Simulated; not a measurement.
Method: DFT PBE, scalar-relativistic, plane waves, PAW. All cells share a 420 eV cutoff and Γ-centred k meshes spaced at most about 0.3 Å⁻¹ (about 0.25 or finer for metals, 2π included). No spin polarisation.

All energies are static (0 K, no zero-point motion).

Two relaxed structures of W₂O:

A.

```cif
data_structure
_symmetry_space_group_name_H-M 'P6_3/mmc'
_symmetry_Int_Tables_number 194
_cell_length_a 2.9332
_cell_length_b 2.9332
_cell_length_c 10.2167
_cell_angle_alpha 90.000
_cell_angle_beta 90.000
_cell_angle_gamma 120.000
_cell_volume 76.13
loop_
_atom_site_label
_atom_site_type_symbol
_atom_site_symmetry_multiplicity
_atom_site_Wyckoff_symbol
_atom_site_fract_x
_atom_site_fract_y
_atom_site_fract_z
_atom_site_occupancy
W1 W 4 f 0.33333 0.66667 0.60068 1
O1 O 2 c 0.33333 0.66667 0.25000 1
```

B.

```cif
data_structure
_symmetry_space_group_name_H-M 'I4/mmm'
_symmetry_Int_Tables_number 139
_cell_length_a 3.1814
_cell_length_b 3.1814
_cell_length_c 10.3303
_cell_angle_alpha 90.000
_cell_angle_beta 90.000
_cell_angle_gamma 90.000
_cell_volume 104.55
loop_
_atom_site_label
_atom_site_type_symbol
_atom_site_symmetry_multiplicity
_atom_site_Wyckoff_symbol
_atom_site_fract_x
_atom_site_fract_y
_atom_site_fract_z
_atom_site_occupancy
W1 W 4 e 0.00000 0.00000 0.31651 1
O1 O 2 b 0.50000 0.50000 0.00000 1
```

Question: Which would you expect to be lower, and how large is the difference?

Answer: A is lower, by 102 meV/atom. A has the anti-2H molybdenite type, space group P6_3/mmc (No. 194), 12.7 Å³/atom and no gap on its mesh; B has space group I4/mmm (No. 139), 17.4 Å³/atom and no gap. Counting O atoms around W (those within 1.25 times the shortest such distance or 1.15 times the sum of covalent radii), A has W 3 and B has W 1. The denser one is the lower, and pressure would at first widen the difference. In A, W has 3 O at 2.28 Å, 3 W at 2.66 Å and 7 W at 2.93–3.05 Å; O has 6 W at 2.28 Å. In B, around W lie 1 O at 1.90 Å, 4 W at 2.64 Å and 4 W at 3.18 Å; O has 2 W at 1.90 Å. Both come from invented guesses. The lowest form computed isn't among them: it has space group P3m1 (No. 156), 15.1 Å³/atom and lies 242 meV/atom below the best shown.

Spin–orbit coupling, which can matter for W, is left out. A magnetic state wasn't ruled out in cells without spin, among them P6_3/mmc, I4/mmm. Cells relaxed within their symmetry can be saddle points. Some structure types and database cells were kept out of the candidates from the start, so a known form may be missing.
